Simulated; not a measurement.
# RuF3 (ReO3 type): response to moved atoms and strain, part 3 of 3

Aim: move atoms of RuF3 (ReO3 type) or strain its cell, and read the forces, the stress and the rise in energy. This structure was made by substitution into a known type, so it needn't be the compound's stable form.

DFT PBE, scalar-relativistic, plane waves, PAW. Earlier steps stand in the parts before.

### 5 Strain e3 = -0.02, atoms carried along

The input, input.yaml:

```yaml
crystal:
  lattice:
    - [4.0277621223, 0.0, 0.0]
    - [0.0, 4.0277621223, 0.0]
    - [0.0, 0.0, 3.9472068799]
  atoms:
    - { symbol: Ru, position: [0.0, 0.0, 0.0], spin: 1.4 }
    - { symbol: F, position: [0.5, 0.0, 0.0] }
    - { symbol: F, position: [0.0, 0.0, 0.5] }
    - { symbol: F, position: [0.0, 0.5, 0.0] }
basis:
  ecutwfc: 420
  ecutrho_ratio: 4
kpoints:
  mp_grid: { grid: [8, 8, 8] }
hamiltonian:
  xc: pbe
scf:
  occupations: { method: gaussian, width: 0.05 }
output:
  forces: true
  stress: true
  eigenvalues: true
  populations: true
magnetization:
  spin_polarized: true
```

Run with:

```sh
dft run input.yaml --threads 2 --pin off --max-ram 2662MiB --backend cpu --events-out ev --progress --plain --runs-dir out
```

What it wrote:

```text
Warning: RAYON_NUM_THREADS=2 ignored (pool sized by the plan → 2); use --threads N
[... 9 set-up lines as earlier in the session ...]
Crystal: 4 atoms, lattice volume = 64.035 Å³
Basis set: ecut = 420 eV, 1253 PW (Γ), exchange–correlation on 54×54×54 points (8 copies of the dense FFT grid, shifted against one another)
Bands: 24, of which v1, the nominal top of the filled ones, is band 19 counted from 1 (18 counted from 0)
[... 2 set-up lines as earlier in the session ...]
Magnetic group: BNS 123.339 (UNI 999), of the structure as read, at distance tolerance 4.0e-5 Å
k-points: 75 of 512
[... 6 set-up lines as earlier in the session ...]
Starting moments: Σ|m| = 1.4 μB on 1 of 4 sites
[... 2 set-up lines as earlier in the session ...]
SCF iter   1: F=—  HF=-8302.486498 eV  |F-HF|=—  |Δ(HF+E_count)|=         —  Δρ=6.78e-2 (↑6.78e-2 ↓5.60e-2)  dr2=6.12e0  dr2_m=2.58e-1  M=1.970 μB ∫|m|=1.974 μB  β_m=0.30  ethr=3.10e-3  ⟨swp⟩=6.4  Hψ=16103  notcnv=0
Mixer restart at iter 1: flushing history
preconditioner: auto → none  [metal: Δε(μ)=0.005 eV  Ē_g=13.732 eV  σ=0.050 eV  W_gap=0.06  n_scr=18 (ndim 8)  ℏωp=25.0 eV  f_vac=0.277  D(μ)=4.29/eV (n_scr^D=32)  sad-step TF]
SCF iter   2: F=—  HF=-8301.325579 eV  |F-HF|=—  |Δ(HF+E_count)|=    1.16e0  Δρ=4.06e-2 (↑4.06e-2 ↓2.51e-2)  dr2=1.26e0  dr2_m=1.20e-1  M=1.945 μB ∫|m|=1.952 μB  β_m=0.41  ethr=3.10e-3  ⟨swp⟩=2.7  Hψ=7680  notcnv=0  defer=139
SCF iter   3: F=—  HF=-8301.201712 eV  |F-HF|=—  |Δ(HF+E_count)|=   1.24e-1  Δρ=1.41e-2 (↑1.41e-2 ↓1.03e-2)  dr2=6.64e-2  dr2_m=1.72e-2  M=1.907 μB ∫|m|=1.918 μB  β_m=0.52  ethr=3.10e-3  ⟨swp⟩=2.1  Hψ=5962  notcnv=0  defer=147
SCF iter   4: F=—  HF=-8301.261691 eV  |F-HF|=—  |Δ(HF+E_count)|=         —  Δρ=3.86e-3 (↑3.86e-3 ↓3.22e-3)  dr2=5.29e-3  dr2_m=1.96e-3  M=1.908 μB ∫|m|=1.923 μB  β_m=0.52  ethr=1.79e-4  ⟨swp⟩=2.0  Hψ=6821  notcnv=0  defer=146
Mixer restart at iter 4: flushing history
SCF iter   5: F=—  HF=-8301.295850 eV  |F-HF|=—  |Δ(HF+E_count)|=   3.42e-2  Δρ=2.35e-3 (↑2.35e-3 ↓2.25e-3)  dr2=6.54e-3  dr2_m=4.03e-4  M=1.899 μB ∫|m|=1.916 μB  β_m=0.66  ethr=1.43e-5  ⟨swp⟩=2.0  Hψ=6564  notcnv=0  defer=145
SCF iter   6: F=—  HF=-8301.316764 eV  |F-HF|=—  |Δ(HF+E_count)|=   2.09e-2  Δρ=1.19e-3 (↑1.19e-3 ↓9.46e-4)  dr2=5.96e-4  dr2_m=9.79e-5  M=1.895 μB ∫|m|=1.913 μB  β_m=0.69  ethr=1.43e-5  ⟨swp⟩=2.0  Hψ=7003  notcnv=0  defer=145
SCF iter   7: F=—  HF=-8301.320430 eV  |F-HF|=—  |Δ(HF+E_count)|=   3.67e-3  Δρ=4.72e-4 (↑4.72e-4 ↓3.50e-4)  dr2=1.04e-4  dr2_m=1.52e-5  M=1.891 μB ∫|m|=1.909 μB  β_m=0.78  ethr=1.61e-6  ⟨swp⟩=2.5  Hψ=6834  notcnv=0  defer=145
SCF iter   8: F=—  HF=-8301.321254 eV  |F-HF|=—  |Δ(HF+E_count)|=   8.24e-4  Δρ=2.90e-4 (↑2.90e-4 ↓1.46e-4)  dr2=5.25e-5  dr2_m=7.37e-6  M=1.886 μB ∫|m|=1.904 μB  β_m=0.69  ethr=2.82e-7  ⟨swp⟩=2.0  Hψ=5997  notcnv=0  defer=145
SCF iter   9: F=—  HF=-8301.320373 eV  |F-HF|=—  |Δ(HF+E_count)|=   8.81e-4  Δρ=1.65e-4 (↑1.65e-4 ↓1.06e-4)  dr2=3.80e-6  dr2_m=7.30e-6  M=1.884 μB ∫|m|=1.902 μB  β_m=0.85  ethr=1.42e-7  ⟨swp⟩=2.1  Hψ=6354  notcnv=0  defer=145
SCF iter  10: F=—  HF=-8301.320375 eV  |F-HF|=—  |Δ(HF+E_count)|=   1.92e-6  Δρ=1.05e-4 (↑1.05e-4 ↓8.24e-5)  dr2=7.55e-6  dr2_m=2.29e-6  M=1.882 μB ∫|m|=1.900 μB  β_m=0.92  ethr=1.03e-8  ⟨swp⟩=2.0  Hψ=6327  notcnv=0  defer=145
SCF iter  11: F=—  HF=-8301.320373 eV  |F-HF|=—  |Δ(HF+E_count)|=   2.37e-6  Δρ=9.09e-5 (↑8.49e-5 ↓9.09e-5)  dr2=4.08e-6  dr2_m=2.33e-6  M=1.880 μB ∫|m|=1.898 μB  β_m=0.75  ethr=1.03e-8  ⟨swp⟩=2.0  Hψ=6352  notcnv=0  defer=145
SCF iter  12: F=—  HF=-8301.320375 eV  |F-HF|=—  |Δ(HF+E_count)|=   2.00e-6  Δρ=2.20e-5 (↑2.20e-5 ↓2.04e-5)  dr2=2.05e-7  dr2_m=1.26e-7  M=1.881 μB ∫|m|=1.899 μB  β_m=0.88  ethr=1.03e-8  ⟨swp⟩=2.1  Hψ=5839  notcnv=0  defer=145
SCF iter  13: F=—  HF=-8301.320375 eV  |F-HF|=—  |Δ(HF+E_count)|=   1.63e-7  Δρ=9.73e-6 (↑9.73e-6 ↓7.58e-6)  dr2=9.99e-9  dr2_m=3.21e-8  M=1.881 μB ∫|m|=1.899 μB  β_m=0.84  ethr=5.53e-10  ⟨swp⟩=2.0  Hψ=6417  notcnv=0  defer=145
SCF iter  14: F=-8301.320375 eV  HF=-8301.320375 eV  |F-HF|=1.98e-10  |Δ(HF+E_count)|=   7.29e-9  Δρ=1.32e-6 (↑1.32e-6 ↓9.23e-7)  dr2=2.77e-10  dr2_m=5.17e-10  M=1.881 μB ∫|m|=1.899 μB  ethr=2.70e-11  ⟨swp⟩=5.6  Hψ=13183  notcnv=0
SCF 1 converged in 14 iterations: F = -8301.320375 eV  dr2 = 2.77e-10
[... 1 set-up line as earlier in the session ...]
Starting moments: Σ|m| = 1.4 μB on 1 of 4 sites; this step starts from the density that it was given
[... 1 set-up line as earlier in the session ...]
iter 1 solved again at ethr=1.00e-12 eV; its pass at ethr=2.70e-6 eV (dr2=2.78e-10 eV) is discarded
SCF iter   1: F=—  HF=-8301.320375 eV  |F-HF|=—  |Δ(HF+E_count)|=         —  Δρ=1.33e-6 (↑1.33e-6 ↓9.23e-7)  dr2=2.78e-10  dr2_m=5.18e-10  M=1.881 μB ∫|m|=1.899 μB  ethr=1.00e-12  ⟨swp⟩=1.0  Hψ=18366  notcnv=0
preconditioner: auto → none  [metal: Δε(μ)=0.011 eV  Ē_g=14.342 eV  σ=0.050 eV  W_gap=0.13  n_scr=18 (ndim 8)  ℏωp=25.0 eV  f_vac=0.314  D(μ)=4.40/eV (n_scr^D=48)]
SCF iter   2: F=—  HF=-8301.268227 eV  |F-HF|=—  |Δ(HF+E_count)|=   5.21e-2  Δρ=3.55e-3 (↑3.55e-3 ↓2.27e-3)  dr2=1.93e-2  dr2_m=9.89e-4  M=0.013 μB ∫|m|=0.027 μB  ethr=2.70e-6  ⟨swp⟩=1.0  Hψ=19699  notcnv=0
SCF iter   3: F=—  HF=-8301.263822 eV  |F-HF|=—  |Δ(HF+E_count)|=   4.40e-3  Δρ=1.05e-3 (↑1.05e-3 ↓8.38e-4)  dr2=1.24e-3  dr2_m=9.58e-5  M=0.229 μB ∫|m|=0.234 μB  ethr=2.70e-6  ⟨swp⟩=1.0  Hψ=11274  notcnv=0
an SCF towards the filling of the open d shells in which the orbitals that avoid the neighbouring atoms hold both spins ahead of the others, with the run's symmetry operations kept, reached no lower state that the run goes on to. This is no proof of a minimum
SCF converged after 14 iterations
Magnetization: 1.8808 μB (19.4404 up, 17.5596 down)
Absolute magnetization: 1.9009 μB (∫|ρ↑−ρ↓|, with the PAW one-centre terms)
Spin contamination: 0.0040 ħ² per cell (⟨S²⟩ above its minimum at these occupations)
Per-site moments (μB) at R_I (Å): [(1.1954975870956388, 0.814111418979375), (0.07907612028969094, 0.8307259377243752), (0.09994280271377357, 0.814111418979375), (0.0790761202896906, 0.8307259377243752)]
Free energy (F): -8301.320375 eV
Harris-Foulkes:  -8301.320375 eV  (|F-HF|=1.98e-10)
Internal energy: -8301.314875 eV  (E = F + TS)
E sigma→0 (E₀):  -8301.317625 eV
Entropy (-TS):   -0.005500 eV (-1.375 meV/atom)
Fermi energy:    4.838418 eV
--- Per-component energies (eV) ---
  E_band       = -486.567854
  E_kinetic    = 1125.550461
  E_local      = -4831.994140  (includes V_loc(G=0)·N_el)
  E_nonlocal   = 569.197757
  E_hartree    = 1804.923778
  E_xc         = -424.259680
  E_vxc        = -538.373937  (∫ρ·V_xc dr)
  E_paw        = -4063.437617  (= ΣΔE_a)
  E_vpaw       = -420.802235  (= ΣTr[D̂ρ^β])
  E_aug_tail   = 0.006212  (compensation charges beyond the density's cutoff)
  E_ewald      = -2481.301647
  E_smearing   = -0.005500  (= −TS)
  E_closure    = 0.000000  (closes the sum)
  Σ components = -8301.320375   (vs F -8301.320375, Δ=0.00e0)
--- Forces (eV/Å), atoms counted from 1 ---
  atom   1  Ru    -0.00000000    -0.00000000     0.00000000
  atom   2  F      0.00000000    -0.00000000     0.00000000
  atom   3  F      0.00000000     0.00000000     0.00000000
  atom   4  F      0.00000000    -0.00000000     0.00000000
  max |Σ_I F_I| component: 2.60e-29 eV/Å
--- Stress (GPa, compression-positive) ---
        0.839733       0.000000       0.000000
        0.000000       0.839733       0.000000
        0.000000       0.000000       4.559729
  P = ⅓ Tr σ = 2.0797 GPa (20.797 kbar)
--- Band table (eV; the first three rows and the last of 150) ---
  k-point 0 ↑: bands = ["-69.3458", "-39.4266", "-39.3498", "-39.3498", "-19.8687", "-19.3842", "-19.2218", "-1.8699", "-1.6695", "-1.6695", "-0.1964", "-0.1964", "0.0326", "0.1255", "0.1255", "0.1711", "2.4067", "2.4067", "2.4773", "3.9402", "4.0532", "8.4979", "15.6734", "17.4210"]
  k-point 1 ↑: bands = ["-69.3457", "-39.4313", "-39.3497", "-39.3497", "-19.8087", "-19.3829", "-19.2210", "-2.2715", "-1.6576", "-1.6576", "-0.3871", "-0.3871", "-0.1188", "0.1251", "0.1251", "0.1520", "2.4803", "2.6630", "2.6630", "3.9418", "4.5431", "8.7492", "15.3895", "16.7337"]
  k-point 2 ↑: bands = ["-69.3456", "-39.4427", "-39.3494", "-39.3494", "-19.6606", "-19.3795", "-19.2190", "-3.1451", "-1.6177", "-1.6177", "-0.7698", "-0.7698", "-0.3252", "0.1078", "0.1279", "0.1279", "2.4876", "3.1952", "3.1952", "3.9455", "5.4306", "9.4767", "14.3122", "16.9073"]
  k-point 74 ↓: bands = ["-68.1389", "-38.2032", "-38.1020", "-38.1020", "-19.1706", "-18.8278", "-18.8278", "-3.8974", "-3.3951", "-3.2777", "-1.9131", "-1.9131", "-1.6429", "0.7912", "0.7912", "0.9222", "5.5883", "5.6545", "5.6545", "8.8907", "9.1302", "13.1419", "15.6039", "15.6477"]
--- Löwdin populations: 4 sites ---
  site symbol       q [e]    m [muB]
     0     Ru     14.5456     1.5351
     1      F      7.4504     0.0940
     2      F      7.4228     0.1169
     3      F      7.4504     0.0940
  spilling = 0.003539 (of n_electrons = 37.000000)
```

Wall time 25 s (2 threads of Arm Neoverse V2, shared host); peak memory 0.75 GiB.

In short: volume 16.009 Å³/atom, pressure 2.08 GPa, no gap, spin moments in the atoms' spheres Ru 1.20; F 0.08, 0.10 μB.

### 6 All atoms moved at random (σ = 0.06 Å), cell strained at random (1 %)

The input, input.yaml:

```yaml
crystal:
  lattice:
    - [4.0765564426, 0.0629393812, 0.0164868687]
    - [0.0629393812, 3.9690459415, 0.0123035548]
    - [0.0164868687, 0.0123035548, 4.0453215606]
  atoms:
    - { symbol: Ru, position: [-0.0002785059, 0.0033568773, 0.0144074425], spin: 1.4 }
    - { symbol: F, position: [0.5077939159, 0.0226694452, 0.0041179664] }
    - { symbol: F, position: [0.009244591, -0.0129193195, 0.4727608503] }
    - { symbol: F, position: [-0.0167600011, 0.486892997, 0.0087137409] }
basis:
  ecutwfc: 420
  ecutrho_ratio: 4
kpoints:
  mp_grid: { grid: [8, 8, 8] }
hamiltonian:
  xc: pbe
scf:
  occupations: { method: gaussian, width: 0.05 }
output:
  forces: true
  stress: true
  eigenvalues: true
  populations: true
magnetization:
  spin_polarized: true
```

Run with:

```sh
dft run input.yaml --threads 2 --pin off --max-ram 2662MiB --backend cpu --events-out ev --progress --plain --runs-dir out
```

What it wrote:

```text
Warning: RAYON_NUM_THREADS=2 ignored (pool sized by the plan → 2); use --threads N
[... 9 set-up lines as earlier in the session ...]
Crystal: 4 atoms, lattice volume = 65.436 Å³
Basis set: ecut = 420 eV, 1293 PW (Γ), exchange–correlation on 60×54×60 points (8 copies of the dense FFT grid, shifted against one another)
Bands: 24, of which v1, the nominal top of the filled ones, is band 19 counted from 1 (18 counted from 0)
Symmetry: 1 space group operations
Space group: P1 (ITA 1), of the structure as read, at distance tolerance 4.0e-5 Å
Magnetic group: BNS 1.1 (UNI 1), of the structure as read, at distance tolerance 4.0e-5 Å
k-points: 260 of 512 (time reversal used)
[... 6 set-up lines as earlier in the session ...]
Starting moments: Σ|m| = 1.4 μB on 1 of 4 sites
[... 2 set-up lines as earlier in the session ...]
SCF iter   1: F=—  HF=-8302.235596 eV  |F-HF|=—  |Δ(HF+E_count)|=         —  Δρ=6.55e-2 (↑6.55e-2 ↓5.75e-2)  dr2=6.31e0  dr2_m=1.67e-1  M=1.740 μB ∫|m|=1.747 μB  β_m=0.30  ethr=3.10e-3  ⟨swp⟩=6.4  Hψ=56061  notcnv=0
Mixer restart at iter 1: flushing history
preconditioner: auto → none  [metal: Δε(μ)=0.001 eV  Ē_g=13.613 eV  σ=0.050 eV  W_gap=0.02  n_scr=18 (ndim 8)  ℏωp=24.7 eV  f_vac=0.281  D(μ)=4.50/eV (n_scr^D=52)  sad-step TF]
SCF iter   2: F=—  HF=-8301.074269 eV  |F-HF|=—  |Δ(HF+E_count)|=    1.16e0  Δρ=3.92e-2 (↑3.92e-2 ↓2.64e-2)  dr2=1.33e0  dr2_m=7.36e-2  M=1.718 μB ∫|m|=1.728 μB  β_m=0.41  ethr=3.10e-3  ⟨swp⟩=2.7  Hψ=26824  notcnv=0  defer=485
SCF iter   3: F=—  HF=-8300.931019 eV  |F-HF|=—  |Δ(HF+E_count)|=   1.43e-1  Δρ=1.51e-2 (↑1.51e-2 ↓1.02e-2)  dr2=8.19e-2  dr2_m=6.60e-3  M=1.611 μB ∫|m|=1.626 μB  β_m=0.52  ethr=3.10e-3  ⟨swp⟩=2.1  Hψ=20568  notcnv=0  defer=507
SCF iter   4: F=—  HF=-8301.025024 eV  |F-HF|=—  |Δ(HF+E_count)|=         —  Δρ=6.46e-3 (↑6.46e-3 ↓4.31e-3)  dr2=2.07e-2  dr2_m=2.25e-3  M=1.532 μB ∫|m|=1.553 μB  β_m=0.52  ethr=2.21e-4  ⟨swp⟩=2.3  Hψ=21927  notcnv=0  defer=515
Mixer restart at iter 4: flushing history
SCF iter   5: F=—  HF=-8301.044126 eV  |F-HF|=—  |Δ(HF+E_count)|=   1.91e-2  Δρ=4.52e-3 (↑4.52e-3 ↓3.59e-3)  dr2=9.95e-3  dr2_m=2.86e-3  M=1.480 μB ∫|m|=1.502 μB  β_m=0.55  ethr=5.58e-5  ⟨swp⟩=2.0  Hψ=21382  notcnv=0  defer=515
SCF iter   6: F=—  HF=-8301.048435 eV  |F-HF|=—  |Δ(HF+E_count)|=   4.31e-3  Δρ=3.13e-3 (↑3.13e-3 ↓2.63e-3)  dr2=7.88e-3  dr2_m=1.40e-3  M=1.467 μB ∫|m|=1.489 μB  β_m=0.55  ethr=2.69e-5  ⟨swp⟩=2.0  Hψ=23039  notcnv=0  defer=507
SCF iter   7: F=—  HF=-8301.050124 eV  |F-HF|=—  |Δ(HF+E_count)|=   1.69e-3  Δρ=1.09e-3 (↑1.09e-3 ↓1.02e-3)  dr2=5.50e-4  dr2_m=4.77e-4  M=1.421 μB ∫|m|=1.443 μB  β_m=0.62  ethr=2.13e-5  ⟨swp⟩=2.4  Hψ=24066  notcnv=0  defer=504
SCF iter   8: F=—  HF=-8301.050055 eV  |F-HF|=—  |Δ(HF+E_count)|=   6.92e-5  Δρ=7.64e-4 (↑5.90e-4 ↓7.64e-4)  dr2=8.12e-4  dr2_m=3.66e-5  M=1.416 μB ∫|m|=1.437 μB  β_m=0.53  ethr=1.49e-6  ⟨swp⟩=2.0  Hψ=20905  notcnv=0  defer=504
SCF iter   9: F=—  HF=-8301.050037 eV  |F-HF|=—  |Δ(HF+E_count)|=   1.73e-5  Δρ=2.56e-4 (↑2.56e-4 ↓1.83e-4)  dr2=7.50e-6  dr2_m=2.44e-5  M=1.414 μB ∫|m|=1.435 μB  β_m=0.57  ethr=1.49e-6  ⟨swp⟩=2.0  Hψ=19826  notcnv=0  defer=501
SCF iter  10: F=—  HF=-8301.050601 eV  |F-HF|=—  |Δ(HF+E_count)|=   5.63e-4  Δρ=5.38e-5 (↑4.68e-5 ↓5.38e-5)  dr2=2.61e-6  dr2_m=4.17e-7  M=1.411 μB ∫|m|=1.432 μB  β_m=0.67  ethr=2.03e-8  ⟨swp⟩=2.1  Hψ=22350  notcnv=0  defer=501
SCF iter  11: F=—  HF=-8301.050601 eV  |F-HF|=—  |Δ(HF+E_count)|=   7.06e-7  Δρ=1.66e-5 (↑1.66e-5 ↓1.66e-5)  dr2=1.76e-7  dr2_m=8.16e-8  M=1.411 μB ∫|m|=1.432 μB  β_m=0.67  ethr=7.06e-9  ⟨swp⟩=2.1  Hψ=18496  notcnv=0  defer=501
SCF iter  12: F=—  HF=-8301.050601 eV  |F-HF|=—  |Δ(HF+E_count)|=   3.88e-8  Δρ=1.50e-5 (↑9.81e-6 ↓1.50e-5)  dr2=2.47e-7  dr2_m=1.96e-8  M=1.411 μB ∫|m|=1.432 μB  β_m=0.67  ethr=4.77e-10  ⟨swp⟩=2.0  Hψ=20185  notcnv=0  defer=501
SCF iter  13: F=—  HF=-8301.050601 eV  |F-HF|=—  |Δ(HF+E_count)|=   4.25e-8  Δρ=3.71e-6 (↑3.71e-6 ↓3.65e-6)  dr2=9.31e-9  dr2_m=4.66e-9  M=1.411 μB ∫|m|=1.432 μB  β_m=0.75  ethr=2.70e-10  ⟨swp⟩=7.3  Hψ=54145  notcnv=0
SCF iter  14: F=-8301.050601 eV  HF=-8301.050601 eV  |F-HF|=1.42e-9  |Δ(HF+E_count)|=   2.14e-9  Δρ=1.56e-6 (↑1.19e-6 ↓1.56e-6)  dr2=2.17e-9  dr2_m=5.30e-10  M=1.411 μB ∫|m|=1.432 μB  ethr=2.52e-11  ⟨swp⟩=3.0  Hψ=33850  notcnv=0
SCF 1 converged in 14 iterations: F = -8301.050601 eV  dr2 = 2.17e-9
SCF converged after 14 iterations
Magnetization: 1.4110 μB (19.2055 up, 17.7945 down)
Absolute magnetization: 1.4338 μB (∫|ρ↑−ρ↓|, with the PAW one-centre terms)
Spin contamination: 0.0022 ħ² per cell (⟨S²⟩ above its minimum at these occupations)
Per-site moments (μB) at R_I (Å): [(0.8088003992221933, 0.7654417271006879), (0.055055011905550726, 0.8272495324470546), (0.07202894618113134, 0.7654417271006879), (0.07962972350612106, 0.7913821169204892)]
Free energy (F): -8301.050601 eV
Harris-Foulkes:  -8301.050601 eV  (|F-HF|=1.42e-9)
Internal energy: -8301.047612 eV  (E = F + TS)
E sigma→0 (E₀):  -8301.049106 eV
Entropy (-TS):   -0.002990 eV (-0.747 meV/atom)
Fermi energy:    4.581487 eV
--- Per-component energies (eV) ---
  E_band       = -494.773625
  E_kinetic    = 1125.484141
  E_local      = -4886.784584  (includes V_loc(G=0)·N_el)
  E_nonlocal   = 569.131477
  E_hartree    = 1828.105968
  E_xc         = -424.068798
  E_vxc        = -538.094413  (∫ρ·V_xc dr)
  E_paw        = -4063.390939  (= ΣΔE_a)
  E_vpaw       = -420.728406  (= ΣTr[D̂ρ^β])
  E_aug_tail   = 0.005957  (compensation charges beyond the density's cutoff)
  E_ewald      = -2449.530833
  E_smearing   = -0.002990  (= −TS)
  E_closure    = -0.000000  (closes the sum)
  Σ components = -8301.050601   (vs F -8301.050601, Δ=0.00e0)
--- Forces (eV/Å), atoms counted from 1 ---
  atom   1  Ru     0.32168871    -1.10423194    -2.54935940
  atom   2  F     -0.42364606    -0.09820897    -0.06199644
  atom   3  F      0.03351301    -0.04591864     2.71230933
  atom   4  F      0.06844705     1.24851529    -0.10095441
  max |Σ_I F_I| component: 1.56e-4 eV/Å
--- Stress (GPa, compression-positive) ---
       -3.221214      -0.505633       0.157890
       -0.505632       3.063900      -0.473410
        0.157890      -0.473410       5.078066
  P = ⅓ Tr σ = 1.6403 GPa (16.403 kbar)
--- Band table (eV; the first three rows and the last of 520) ---
  k-point 0 ↑: bands = ["-69.4369", "-39.5441", "-39.4840", "-39.3770", "-20.0203", "-19.7259", "-19.2900", "-2.0756", "-2.0511", "-1.8149", "-0.6187", "-0.4911", "-0.4733", "-0.3139", "0.0075", "0.0694", "2.4536", "2.5349", "2.6426", "3.9344", "4.1968", "8.1892", "15.1031", "16.7885"]
  k-point 1 ↑: bands = ["-69.4369", "-39.5469", "-39.4843", "-39.3770", "-20.0019", "-19.6975", "-19.2901", "-2.3899", "-2.0519", "-1.8023", "-0.7820", "-0.6274", "-0.5152", "-0.3133", "-0.0183", "0.0662", "2.4589", "2.7133", "2.8035", "3.9500", "4.5950", "8.4176", "14.7711", "16.3918"]
  k-point 2 ↑: bands = ["-69.4368", "-39.5540", "-39.4847", "-39.3769", "-19.9689", "-19.6147", "-19.2912", "-3.1103", "-2.0157", "-1.7623", "-1.0397", "-0.9205", "-0.6677", "-0.3110", "-0.0706", "0.0657", "2.4667", "3.1161", "3.1985", "3.9573", "5.3576", "9.0899", "13.7599", "16.5254"]
  k-point 259 ↓: bands = ["-68.5602", "-38.6447", "-38.5967", "-38.4798", "-19.3590", "-19.3163", "-18.9130", "-4.0708", "-3.7363", "-3.3176", "-2.2384", "-2.0002", "-1.9099", "0.4380", "0.6332", "0.6647", "5.1901", "5.2020", "5.2950", "8.3053", "8.6228", "12.9274", "14.7948", "15.2050"]
--- Löwdin populations: 4 sites ---
  site symbol       q [e]    m [muB]
     0     Ru     14.5656     1.1276
     1      F      7.4582     0.0672
     2      F      7.4218     0.0895
     3      F      7.4233     0.0950
  spilling = 0.003544 (of n_electrons = 37.000000)
```

It took 73 s on 2 threads of Arm Neoverse V2, shared host; peak memory 0.88 GiB.

This gives: volume 16.359 Å³/atom, pressure 1.64 GPa, a metal on this mesh, spin moments in the atoms' spheres Ru 0.81; F 0.06, 0.07, 0.08 μB.

Forces on the atoms, as numbers:

```
atom  x (eV/Å)  y (eV/Å)  z (eV/Å)
 Ru1     0.322    -1.104    -2.549
  F2    -0.424    -0.098    -0.062
  F3     0.034    -0.046     2.712
  F4     0.068     1.249    -0.101
```

### 7 The distortions side by side

The summary covers parts 1 to 3.

| change | change of free energy (meV/atom) | largest force (eV/Å) | largest change of stress (GPa) |
| --- | --- | --- | --- |
| atom 3 (F) moved 0.08 Å along x | 1.35 | 0.135 | 0.09 |
| atom 2 (F) moved 0.05 Å along z | 0.53 | 0.084 | 0.04 |
| strain e2 = -0.02, atoms carried along | 4.70 | 0.000 | 4.55 |
| strain e3 = -0.02, atoms carried along | 4.70 | 0.000 | 4.55 |
| all atoms moved at random (σ = 0.06 Å), cell strained at random (1 %) | 72.14 | 2.797 | 5.07 |

Moving atom 3 by 0.08 Å meets a restoring force of 0.135 eV/Å along the move, a force constant of about 1.7 eV/Å². Moving atom 2 by 0.05 Å meets a restoring force of 0.084 eV/Å along the move, a force constant of about 1.7 eV/Å². The strain e2 = -0.02 changes that stress component by +4.55 GPa (compression positive), a ratio of 228 GPa; that is a secant over a finite strain with the atoms carried along, not the elastic constant. The strain e3 = -0.02 changes that stress component by +4.55 GPa (compression positive), a ratio of 228 GPa; that is a secant over a finite strain with the atoms carried along, not the elastic constant. No change lowers the energy by more than 0.5 meV/atom; other distortions weren't tried.
